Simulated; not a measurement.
Computed with an electronic-structure code (plane waves, PAW, 500 eV cutoff): r²SCAN, scalar-relativistic, no spin polarisation, Γ-centred 10×10×10 mesh, 0.05 eV Gaussian smearing. The datasets are the program's generated set soft_2.

A crystal of composition XSb, relaxed at this level of theory, gives this pattern between 10° and 80°.

Cu Kα1 powder pattern (kinematic, no thermal factors).
2θ (°) (relative intensity): 24.16 (15), 27.97 (100), 39.97 (78), 47.25 (9), 49.49 (29), 57.81 (14), 63.56 (4), 65.42 (38), 72.59 (28), 77.79 (3)

Question: Which lattice and cell does the pattern come from?

Answer: Cubic, space group Fm-3m (No. 225), a = 6.375 Å, b = 6.375 Å, c = 6.375 Å, α = 90.00°, β = 90.00°, γ = 90.00°. The line positions fix the lattice at most, not the space group, and lines under 1 % of the strongest aren't listed; this is the group of the computed cell.

A compound XSb has these computed properties.

```json
{
 "Band gap": "zero (metallic)",
 "Density of states at the Fermi level": "0.75 states/(eV·atom)",
 "Bader charges": "X 1.72; Sb -1.72 e",
 "f electrons (orthogonalised atomic orbitals)": "X 0.52",
 "Formation energy from the elements (0 K, uncorrected)": "-1.09 eV/atom",
 "Bulk modulus (Birch–Murnaghan)": "83 GPa",
 "Pressure derivative B0′": "4.3"
}
```

Sites: X on 4b, Sb on 4a.

Question: Which element is X?
A. Pa
B. Ac
C. Ra
D. Th

Answer: D. X is Th, so the compound is ThSb.

The start was a prototype's sites filled with these elements; the Crystallography Open Database holds the compound in this structure.

Spin–orbit coupling, which matters for such heavy elements, is left out. The cell is a metal with an odd number of electrons, and spin polarisation wasn't tried.

Cost: 6 of the runs behind this (r2SCAN single point; inputs of 2 atoms) took 2.2 to 10 s of wall time each (median 2.4 s), on 2 threads (processor not recorded). Launch command: `dft run input.yaml --threads 2 --pin off --max-ram 2662MiB --backend cpu --events-out ev --progress --plain --runs-dir out`. The program was a development build.
